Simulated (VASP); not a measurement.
A run of VASP 6.6.1:

Contents of INCAR:

```
SYSTEM = SrO
PREC = Accurate ; ENCUT = 520
EDIFF = 1E-6 ; ISMEAR = 0
SIGMA = 0.03 ; LREAL = .FALSE.
LASPH = .TRUE. ; NELM = 120
ALGO = Normal ; ISIF = 2
LWAVE = .FALSE. ; LCHARG = .FALSE.
LDIPOL = .TRUE. ; IDIPOL = 3
DIPOL = 0.5 0.5 0.500 ; GGA = PS
IBRION = 2 ; NSW = 90
EDIFFG = -0.01 ; KPAR = 4
```

The input KPOINTS:

```
regular mesh
0
G
  7 7 1
  0 0 0
```

POSCAR

```
SrO
1.0
    3.6292397100      0.0000000000      0.0000000000
    0.0000000000      3.6292397100      0.0000000000
    0.0000000000      0.0000000000     26.8313000000
Sr O
6 6
Direct
    0.0000000000      0.0000000000      0.2608893300
    0.5000000000      0.5000000000      0.3565336000
    1.0000000000      1.0000000000      0.4521778700
    0.5000000000      0.5000000000      0.5478221300
    1.0000000000      1.0000000000      0.6434664000
    0.5000000000      0.5000000000      0.7391106700
    0.5000000000      0.5000000000      0.2608893300
    0.0000000000      1.0000000000      0.3565336000
    0.5000000000      0.5000000000      0.4521778700
    0.0000000000      1.0000000000      0.5478221300
    0.5000000000      0.5000000000      0.6434664000
    1.0000000000      1.0000000000      0.7391106700
```

Potentials or basis: VASP PAW PBE potentials, release 64 (Sr_sv, O).

Command:

```bash
$ cat potpaw_PBE.64/Sr_sv/POTCAR potpaw_PBE.64/O/POTCAR > POTCAR
$ mpirun -np 4 vasp_std > vasp.out
```

Hardware: 4 MPI ranks on Intel(R) Xeon(R) Platinum 8488C (Sapphire Rapids) (shared host).

How long does it take, and how much memory?

Wall time 12 min on 4 MPI ranks on Intel(R) Xeon(R) Platinum 8488C (Sapphire Rapids), on a shared host, peak memory 0.49 GiB a rank. Counts: scf iterations 185, k points 10, ion steps 19.
